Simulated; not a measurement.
# TlBiSe2: how the settings move a single-point run

How sensitive is a single-point run of TlBiSe2 to its settings? A reference run comes first, then six runs with altered input. The cell is built on a prototype (ordering on rocksalt) and needn't be the phase found in nature.

Computed with an electronic-structure code (reference: DFT, PBEsol, plane waves, PAW, unless a step's input says otherwise).

3 further runs of the same task are left out: 1 for a known fault of the program, 2 that didn't finish.

## 1. The structure to begin with

Symmetry: R-3m, No. 166, trigonal system. The conventional cell has a = 4.278 Å, b = 4.278 Å, c = 22.816 Å, α = 90.00°, β = 90.00°, γ = 120.00°. Tl (site symmetry -3m) has 6 Se at 3.28 Å as nearest neighbours. Around Bi (site symmetry -3m) lie 6 Se at 2.97 Å. Around Se (site symmetry 3m) lie 3 Bi at 2.97 Å and 3 Tl at 3.28 Å.

Coordinates:

```
CELL_PARAMETERS angstrom
2.13916 1.23504 7.60532
-2.13916 1.23504 7.60532
0.00000 -2.47008 7.60532
ATOMIC_POSITIONS crystal
Tl 0.00000 0.00000 0.00000
Bi 0.50000 0.50000 0.50000
Se 0.23884 0.23884 0.23884
Se 0.76116 0.76116 0.76116
```

## 2. The reference run

File input.yaml:

```yaml
crystal:
  lattice:
    - [2.1391557912, 1.2350421719, 7.6053207916]
    - [-2.1391557912, 1.2350421719, 7.6053207916]
    - [0.0, -2.4700843438, 7.6053207916]
  atoms:
    - { symbol: Tl, position: [1.0, 0.0, 0.0] }
    - { symbol: Bi, position: [0.5, 0.5, 0.5] }
    - { symbol: Se, position: [0.2388350177, 0.2388350177, 0.2388350177] }
    - { symbol: Se, position: [0.7611649823, 0.7611649823, 0.7611649823] }
kpoints:
  mp_grid: { grid: [6, 6, 6] }
hamiltonian:
  xc: pbesol
scf:
  occupations: { method: fixed }
  n_extra_bands: 5
output:
  forces: true
  stress: true
  eigenvalues: true
```

Started as:

```console
$ dft run input.yaml --threads 4 --pin off --max-ram 3686MiB --backend cpu --events-out ev --progress --plain --runs-dir out
```

The program printed, shortened:

```text
Warning: RAYON_NUM_THREADS=4 ignored (pool sized by the plan → 4); use --threads N
[...]
scf.n_extra_bands = 5 over 30 filled bands (N_el = 60.0): the run solves 35 bands
[...]
Pseudopotentials: kind: paw
Pseudopotential: Tl, paw, valence charge 13, recommended cutoff 420 eV (normal), Tl.paw
Pseudopotential: Bi, paw, valence charge 15, recommended cutoff 420 eV (normal), Bi.paw
Pseudopotential: Se, paw, valence charge 16, recommended cutoff 420 eV (normal), Se.paw
Functional definition: PBEsol
[...]
Crystal: 4 atoms, lattice volume = 120.557 Å³
Basis set: ecut = 420 eV, 2347 PW (Γ), FFT grids on a1−a3, a2−a3, a3, exchange–correlation on 60×60×108 points (8 copies of the dense FFT grid, shifted against one another)
Bands: 35, of which v1, the nominal top of the filled ones, is band 30 counted from 1 (29 counted from 0)
Symmetry: 12 space group operations
Space group: R-3m (ITA 166), of the structure as read, at distance tolerance 4.9e-5 Å
k-points: 32 of 216
[...]
SCF iter   1: F=—  HF=-34387.759756 eV  |F-HF|=—  |Δ(HF+E_count)|=         —  Δρ=2.91e-3  dr2=1.94e-2  ethr=1.77e-3  ⟨swp⟩=4.8  Hψ=3756  notcnv=0  defer=90
[...]
SCF iter   7: F=-34387.751982 eV  HF=-34387.751982 eV  |F-HF|=1.59e-9  |Δ(HF+E_count)|=   2.63e-7  Δρ=3.55e-6  dr2=1.82e-8  ethr=1.67e-10  ⟨swp⟩=10.9  Hψ=5450  notcnv=0
[...]
SCF converged after 7 iterations
Free energy (F): -34387.751982 eV
[...]
E sigma→0 (E₀):  -34387.751982 eV
Fermi energy:    8.072244 eV
[...]
--- Forces (eV/Å), atoms counted from 1 ---
  atom   1  Tl    -0.00000000     0.00000000    -0.00000000
  atom   2  Bi     0.00000000     0.00000000     0.00000000
  atom   3  Se     0.00000000     0.00000000     0.03623306
  atom   4  Se     0.00000000     0.00000000    -0.03623306
[...]
--- Stress (GPa, compression-positive) ---
       -1.564193       0.000000       0.000000
        0.000000      -1.564193      -0.000000
        0.000000      -0.000000      -1.875307
  P = ⅓ Tr σ = -1.6679 GPa (-16.679 kbar)
--- Band table (eV; the first three rows and the last of 32) ---
[...]
```

Wall time 2.8 s (4 threads of an Arm CPU, shared host); peak memory 0.5 GiB.

## 3. Changing settings: mixing.ndim 2

input.yaml: that of step 2 with these lines changed.

```diff
@@ -17,2 +17,4 @@
   n_extra_bands: 5
+  mixing: { ndim: 2 }
+  max_iter: 63
 output:
```

Started as:

```console
$ dft run input.yaml --threads 4 --pin off --max-ram 3686MiB --backend cpu --events-out ev --progress --plain --runs-dir out
```

The program printed, shortened:

```text
Warning: RAYON_NUM_THREADS=4 ignored (pool sized by the plan → 4); use --threads N
[...]
scf.n_extra_bands = 5 over 30 filled bands (N_el = 60.0): the run solves 35 bands
[...]
[... 5 set-up lines as earlier in the session ...]
[...]
Crystal: 4 atoms, lattice volume = 120.557 Å³
Basis set: ecut = 420 eV, 2347 PW (Γ), FFT grids on a1−a3, a2−a3, a3, exchange–correlation on 60×60×108 points (8 copies of the dense FFT grid, shifted against one another)
Bands: 35, of which v1, the nominal top of the filled ones, is band 30 counted from 1 (29 counted from 0)
[... 2 set-up lines as earlier in the session ...]
k-points: 32 of 216
[...]
SCF iter   1: F=—  HF=-34387.759756 eV  |F-HF|=—  |Δ(HF+E_count)|=         —  Δρ=2.91e-3  dr2=1.94e-2  ethr=1.77e-3  ⟨swp⟩=4.8  Hψ=3756  notcnv=0  defer=90
[...]
SCF iter   9: F=-34387.751982 eV  HF=-34387.751982 eV  |F-HF|=1.84e-8  |Δ(HF+E_count)|=   7.87e-8  Δρ=4.09e-6  dr2=4.22e-8  ethr=1.67e-10  ⟨swp⟩=10.8  Hψ=5898  notcnv=0
[...]
SCF converged after 9 iterations
Free energy (F): -34387.751982 eV
[...]
E sigma→0 (E₀):  -34387.751982 eV
Fermi energy:    8.072316 eV
[...]
--- Forces (eV/Å), atoms counted from 1 ---
  atom   1  Tl     0.00000000     0.00000000     0.00000000
  atom   2  Bi    -0.00000000     0.00000000    -0.00000000
  atom   3  Se     0.00000000    -0.00000000     0.03628846
  atom   4  Se     0.00000000     0.00000000    -0.03628846
[...]
--- Stress (GPa, compression-positive) ---
       -1.564156       0.000000       0.000000
        0.000000      -1.564156      -0.000000
       -0.000000       0.000000      -1.875289
  P = ⅓ Tr σ = -1.6679 GPa (-16.679 kbar)
--- Band table (eV; the first three rows and the last of 32) ---
[...]
```

Run time: 3.2 s. Hardware: 4 threads of an Arm CPU, shared host; peak memory 0.5 GiB.

Same state: the changed mixing leaves the energy within 0.5 meV/atom. Cost: 9 SCF cycles against 7.

## 4. Changing settings: occupations.method fermi_dirac, occupations.width 0.001

input.yaml: that of step 2 with these lines changed.

```diff
@@ -15,3 +15,3 @@
 scf:
-  occupations: { method: fixed }
+  occupations: { method: fermi_dirac, width: 0.001 }
   n_extra_bands: 5
```

Started as:

```console
$ dft run input.yaml --threads 4 --pin off --max-ram 3686MiB --backend cpu --events-out ev --progress --plain --runs-dir out
```

The program printed, shortened:

```text
Warning: RAYON_NUM_THREADS=4 ignored (pool sized by the plan → 4); use --threads N
[...]
scf.n_extra_bands = 5 over 30 filled bands (N_el = 60.0): the run solves 35 bands
[...]
[... 5 set-up lines as earlier in the session ...]
[...]
Crystal: 4 atoms, lattice volume = 120.557 Å³
Basis set: ecut = 420 eV, 2347 PW (Γ), FFT grids on a1−a3, a2−a3, a3, exchange–correlation on 60×60×108 points (8 copies of the dense FFT grid, shifted against one another)
Bands: 35, of which v1, the nominal top of the filled ones, is band 30 counted from 1 (29 counted from 0)
[... 2 set-up lines as earlier in the session ...]
k-points: 32 of 216
[...]
SCF iter   1: F=—  HF=-34387.759696 eV  |F-HF|=—  |Δ(HF+E_count)|=         —  Δρ=2.93e-3  dr2=1.96e-2  ethr=1.77e-3  ⟨swp⟩=7.7  Hψ=4691  notcnv=0
[...]
SCF iter   7: F=-34387.751982 eV  HF=-34387.751982 eV  |F-HF|=5.40e-9  |Δ(HF+E_count)|=   3.13e-7  Δρ=3.48e-6  dr2=1.78e-8  ethr=1.67e-10  ⟨swp⟩=8.9  Hψ=4957  notcnv=0
[...]
SCF converged after 7 iterations
Free energy (F): -34387.751982 eV
[...]
E sigma→0 (E₀):  -34387.751982 eV
Fermi energy:    8.139917 eV
[...]
--- Forces (eV/Å), atoms counted from 1 ---
  atom   1  Tl     0.00000000     0.00000000    -0.00000000
  atom   2  Bi    -0.00000000     0.00000000     0.00000000
  atom   3  Se     0.00000000    -0.00000000     0.03622515
  atom   4  Se     0.00000000     0.00000000    -0.03622515
[...]
--- Stress (GPa, compression-positive) ---
       -1.564199       0.000000       0.000000
        0.000000      -1.564199      -0.000000
       -0.000000       0.000000      -1.875328
  P = ⅓ Tr σ = -1.6679 GPa (-16.679 kbar)
--- Band table (eV; the first three rows and the last of 32) ---
[...]
```

Wall time 2.9 s (4 threads of an Arm CPU, shared host); peak memory 0.51 GiB.

The changed input (smearing) leaves the energy the same to the digits printed.

## 5. Changing settings: accuracy high

input.yaml: that of step 2 with these lines changed.

```diff
@@ -21 +21,2 @@
   eigenvalues: true
+accuracy: high
```

Started as:

```console
$ dft run input.yaml --threads 4 --pin off --max-ram 3686MiB --backend cpu --events-out ev --progress --plain --runs-dir out
```

The program printed, shortened:

```text
Warning: RAYON_NUM_THREADS=4 ignored (pool sized by the plan → 4); use --threads N
[...]
scf.n_extra_bands = 5 over 30 filled bands (N_el = 60.0): the run solves 35 bands
[...]
[... 5 set-up lines as earlier in the session ...]
[...]
Crystal: 4 atoms, lattice volume = 120.557 Å³
Basis set: ecut = 420 eV, 2347 PW (Γ), FFT grids on a1−a3, a2−a3, a3, exchange–correlation on 72×72×128 points (8 copies of the dense FFT grid, shifted against one another)
Bands: 35, of which v1, the nominal top of the filled ones, is band 30 counted from 1 (29 counted from 0)
[... 2 set-up lines as earlier in the session ...]
k-points: 32 of 216
[...]
SCF iter   1: F=—  HF=-34387.759754 eV  |F-HF|=—  |Δ(HF+E_count)|=         —  Δρ=2.91e-3  dr2=1.94e-2  ethr=1.77e-3  ⟨swp⟩=4.8  Hψ=3756  notcnv=0  defer=90
[...]
SCF iter   9: F=-34387.751982 eV  HF=-34387.751982 eV  |F-HF|=2.18e-11  |Δ(HF+E_count)|=   1.17e-9  Δρ=1.66e-7  dr2=5.33e-11  ethr=1.00e-12  ⟨swp⟩=3.1  Hψ=5218  notcnv=0
[...]
SCF converged after 9 iterations
Free energy (F): -34387.751982 eV
[...]
E sigma→0 (E₀):  -34387.751982 eV
Fermi energy:    8.072222 eV
[...]
--- Forces (eV/Å), atoms counted from 1 ---
  atom   1  Tl     0.00000000     0.00000000    -0.00000000
  atom   2  Bi    -0.00000000     0.00000000     0.00000000
  atom   3  Se     0.00000000    -0.00000000     0.03624911
  atom   4  Se     0.00000000     0.00000000    -0.03624911
[...]
--- Stress (GPa, compression-positive) ---
       -1.564137       0.000000       0.000000
        0.000000      -1.564137      -0.000000
       -0.000000       0.000000      -1.875248
  P = ⅓ Tr σ = -1.6678 GPa (-16.678 kbar)
--- Band table (eV; the first three rows and the last of 32) ---
[...]
```

Wall time 3.3 s (4 threads of an Arm CPU, shared host); peak memory 0.52 GiB.

The changed input (accuracy level) leaves the energy the same to the digits printed.

## 6. Variant: ecutwfc 750

input.yaml: that of step 2 with these lines changed.

```diff
@@ -21 +21,3 @@
   eigenvalues: true
+basis:
+  ecutwfc: 750
```

Started as:

```console
$ dft run input.yaml --threads 4 --pin off --max-ram 3686MiB --backend cpu --events-out ev --progress --plain --runs-dir out
```

The program printed, shortened:

```text
Warning: RAYON_NUM_THREADS=4 ignored (pool sized by the plan → 4); use --threads N
[...]
scf.n_extra_bands = 5 over 30 filled bands (N_el = 60.0): the run solves 35 bands
[...]
[... 5 set-up lines as earlier in the session ...]
[...]
Crystal: 4 atoms, lattice volume = 120.557 Å³
Basis set: ecut = 750 eV, 5637 PW (Γ), FFT grids on a1−a3, a2−a3, a3, exchange–correlation on 80×80×144 points (8 copies of the dense FFT grid, shifted against one another)
Bands: 35, of which v1, the nominal top of the filled ones, is band 30 counted from 1 (29 counted from 0)
[... 2 set-up lines as earlier in the session ...]
k-points: 32 of 216
[...]
SCF iter   1: F=—  HF=-34387.763296 eV  |F-HF|=—  |Δ(HF+E_count)|=         —  Δρ=2.92e-3  dr2=1.93e-2  ethr=1.77e-3  ⟨swp⟩=4.8  Hψ=3796  notcnv=0  defer=90
[...]
SCF iter   7: F=-34387.755800 eV  HF=-34387.755800 eV  |F-HF|=2.91e-10  |Δ(HF+E_count)|=   2.76e-7  Δρ=3.53e-6  dr2=1.86e-8  ethr=1.67e-10  ⟨swp⟩=11.3  Hψ=5561  notcnv=0
[...]
SCF converged after 7 iterations
Free energy (F): -34387.755800 eV
[...]
E sigma→0 (E₀):  -34387.755800 eV
Fermi energy:    8.072175 eV
[...]
--- Forces (eV/Å), atoms counted from 1 ---
  atom   1  Tl     0.00000000     0.00000000     0.00000000
  atom   2  Bi    -0.00000000    -0.00000000     0.00000000
  atom   3  Se    -0.00000000    -0.00000000     0.03584303
  atom   4  Se    -0.00000000     0.00000000    -0.03584303
[...]
--- Stress (GPa, compression-positive) ---
       -1.566886       0.000000       0.000000
        0.000000      -1.566886      -0.000000
        0.000000      -0.000000      -1.877924
  P = ⅓ Tr σ = -1.6706 GPa (-16.706 kbar)
--- Band table (eV; the first three rows and the last of 32) ---
[...]
```

It took 5.4 s on 4 threads of an Arm CPU, shared host; peak memory 0.76 GiB.

Changing the cutoff moves the energy by -1.0 meV/atom. More plane waves (750 against 420 eV) lower the energy, so the reference carries about that much basis error. Cost: 5.4 s against 2.8 s.

## 7. Changed: ecutwfc 250

input.yaml: that of step 2 with these lines changed.

```diff
@@ -21 +21,3 @@
   eigenvalues: true
+basis:
+  ecutwfc: 250
```

Started as:

```console
$ dft run input.yaml --threads 4 --pin off --max-ram 3686MiB --backend cpu --events-out ev --progress --plain --runs-dir out
```

The program printed, shortened:

```text
Warning: basis.ecutwfc = 250 eV is below the records' recommended 420 eV, and the density's cutoff is lower with it unless basis.ecutrho_ratio is high enough to keep the records' density cutoff: compare with a run at a higher cutoff
Warning: RAYON_NUM_THREADS=4 ignored (pool sized by the plan → 4); use --threads N
[...]
scf.n_extra_bands = 5 over 30 filled bands (N_el = 60.0): the run solves 35 bands
[...]
[... 5 set-up lines as earlier in the session ...]
[...]
Crystal: 4 atoms, lattice volume = 120.557 Å³
Basis set: ecut = 250 eV, 1093 PW (Γ), FFT grids on a1−a3, a2−a3, a3, exchange–correlation on 48×48×90 points (8 copies of the dense FFT grid, shifted against one another)
Bands: 35, of which v1, the nominal top of the filled ones, is band 30 counted from 1 (29 counted from 0)
[... 2 set-up lines as earlier in the session ...]
k-points: 32 of 216
[...]
SCF iter   1: F=—  HF=-34385.448039 eV  |F-HF|=—  |Δ(HF+E_count)|=         —  Δρ=1.23e-2  dr2=9.50e-2  ethr=1.77e-3  ⟨swp⟩=4.0  Hψ=3422  notcnv=0  defer=68
[...]
SCF iter   7: F=-34385.301222 eV  HF=-34385.301222 eV  |F-HF|=1.94e-8  |Δ(HF+E_count)|=   2.82e-7  Δρ=4.83e-6  dr2=5.13e-8  ethr=1.67e-10  ⟨swp⟩=9.8  Hψ=5130  notcnv=0
[...]
SCF converged after 7 iterations
Free energy (F): -34385.301222 eV
[...]
E sigma→0 (E₀):  -34385.301222 eV
Fermi energy:    8.047209 eV
[...]
--- Forces (eV/Å), atoms counted from 1 ---
  atom   1  Tl     0.00000000     0.00000000    -0.00000000
  atom   2  Bi     0.00000000     0.00000000     0.00000000
  atom   3  Se     0.00000000     0.00000000     0.01113867
  atom   4  Se     0.00000000     0.00000000    -0.01113867
[...]
--- Stress (GPa, compression-positive) ---
       -1.646616       0.000000       0.000000
        0.000000      -1.646616       0.000000
        0.000000       0.000000      -1.967028
  P = ⅓ Tr σ = -1.7534 GPa (-17.534 kbar)
--- Band table (eV; the first three rows and the last of 32) ---
[...]
```

It took 1.3 s on 4 threads of an Arm CPU, shared host; peak memory 0.41 GiB.

Changing the cutoff moves the energy by +612.7 meV/atom, and the gap on the mesh goes from 0.14 to 0.19 eV and the largest force goes from 0.04 to 0.01 eV/Å. The lower cutoff gives the higher energy: the smaller basis describes the state less well. The log warns that the cutoff is under what these potentials recommend, so the shift is basis error. Cost: 1.3 s against 2.8 s.

## 8. Changed: symmetry.detect false

input.yaml: that of step 2 with these lines changed.

```diff
@@ -10,2 +10,3 @@
     - { symbol: Se, position: [0.7611649823, 0.7611649823, 0.7611649823] }
+  symmetry: { detect: false }
 kpoints:
```

Started as:

```console
$ dft run input.yaml --threads 4 --pin off --max-ram 3686MiB --backend cpu --events-out ev --progress --plain --runs-dir out
```

The program printed, shortened:

```text
Warning: RAYON_NUM_THREADS=4 ignored (pool sized by the plan → 4); use --threads N
[...]
scf.n_extra_bands = 5 over 30 filled bands (N_el = 60.0): the run solves 35 bands
[...]
[... 5 set-up lines as earlier in the session ...]
[...]
Crystal: 4 atoms, lattice volume = 120.557 Å³
Basis set: ecut = 420 eV, 2347 PW (Γ), FFT grids on a1−a3, a2−a3, a3, exchange–correlation on 60×60×108 points (8 copies of the dense FFT grid, shifted against one another)
Bands: 35, of which v1, the nominal top of the filled ones, is band 30 counted from 1 (29 counted from 0)
Symmetry: 1 space group operations
k-points: 112 of 216 (time reversal used)
[...]
SCF iter   1: F=—  HF=-34387.759668 eV  |F-HF|=—  |Δ(HF+E_count)|=         —  Δρ=2.91e-3  dr2=1.93e-2  ethr=1.77e-3  ⟨swp⟩=4.9  Hψ=13084  notcnv=0  defer=315
[...]
SCF iter   7: F=-34387.751982 eV  HF=-34387.751982 eV  |F-HF|=1.70e-9  |Δ(HF+E_count)|=   2.57e-7  Δρ=3.60e-6  dr2=2.00e-8  ethr=1.67e-10  ⟨swp⟩=10.8  Hψ=19100  notcnv=0
[...]
SCF converged after 7 iterations
Free energy (F): -34387.751982 eV
[...]
E sigma→0 (E₀):  -34387.751982 eV
Fermi energy:    8.072243 eV
[...]
--- Forces (eV/Å), atoms counted from 1 ---
  atom   1  Tl     0.00000003    -0.00000020    -0.00002323
  atom   2  Bi     0.00000004     0.00000002    -0.00002190
  atom   3  Se    -0.00000010    -0.00000005     0.03624301
  atom   4  Se    -0.00000013    -0.00000006    -0.03622449
[...]
--- Stress (GPa, compression-positive) ---
       -1.564196       0.000000      -0.000000
        0.000000      -1.564196      -0.000000
       -0.000000      -0.000000      -1.875309
  P = ⅓ Tr σ = -1.6679 GPa (-16.679 kbar)
--- Band table (eV; the first three rows and the last of 112) ---
[...]
```

It took 14 s on 4 threads of an Arm CPU, shared host; peak memory 0.65 GiB.

Energy and cycle count are those of the reference, so the change (use of symmetry) left the result and the number of cycles as they were. Cost: 14 s against 2.8 s.

## 9. All runs together

```
                                                       run     ending       energy change  pressure (GPa)  gap (eV)  force (eV/Å)  cycles   time
                                                 reference  converged                   0            -1.7      0.14          0.04       7  2.8 s
                                          1: mixing.ndim 2  converged        0.0 meV/atom            -1.7      0.14          0.04       9  3.2 s
2: occupations.method fermi_dirac, occupations.width 0.001  converged  0.0 meV/atom (σ→0)            -1.7      0.14          0.04       7  2.9 s
                                          3: accuracy high  converged        0.0 meV/atom            -1.7      0.14          0.04       9  3.3 s
                                            4: ecutwfc 750  converged       -1.0 meV/atom            -1.7      0.14          0.04       7  5.4 s
                                            5: ecutwfc 250  converged     +612.7 meV/atom            -1.8      0.19          0.01       7  1.3 s
                                  6: symmetry.detect false  converged        0.0 meV/atom            -1.7      0.14          0.04       7   14 s
```

Residual by cycle in the longest SCF loop of each run; runs are numbered as in the table. The quantity is the density residual dr2, in eV.

```
cycle  reference    run 1    run 2    run 3    run 4    run 5    run 6
    1     0.0194   0.0194   0.0196   0.0194   0.0193    0.095   0.0193
    2    0.00205  0.00205  0.00201  0.00205  0.00205   0.0157  0.00205
    3     2.8e-4   2.8e-4   2.8e-4   2.8e-4   2.8e-4  0.00129   2.7e-4
    4     2.3e-5   2.3e-5   2.4e-5   2.3e-5   2.4e-5   1.7e-4   2.3e-5
    5     1.2e-6   4.7e-6   1.3e-6   1.2e-6   1.3e-6   4.5e-6   1.2e-6
    6     2.3e-7   1.4e-6   2.7e-7   2.3e-7   2.4e-7   6.4e-7   2.3e-7
    7     1.8e-8   5.1e-7   1.8e-8   1.8e-8   1.9e-8   5.1e-8   2.0e-8
    8          -   1.2e-7        -   1.0e-9        -        -        -
    9          -   4.2e-8        -  5.3e-11        -        -        -
```

What this shows: Run 5 ran under the cutoff that the potentials recommend, as the log warns, so basis error is mixed into its values, and swamps them where the cutoff is far short. Of the variants the dearest is «symmetry.detect false» (14 s), the cheapest «ecutwfc 250» (1.3 s), on a shared host. The gap of the reference lacks spin-orbit coupling, though the cell holds Tl and Bi.
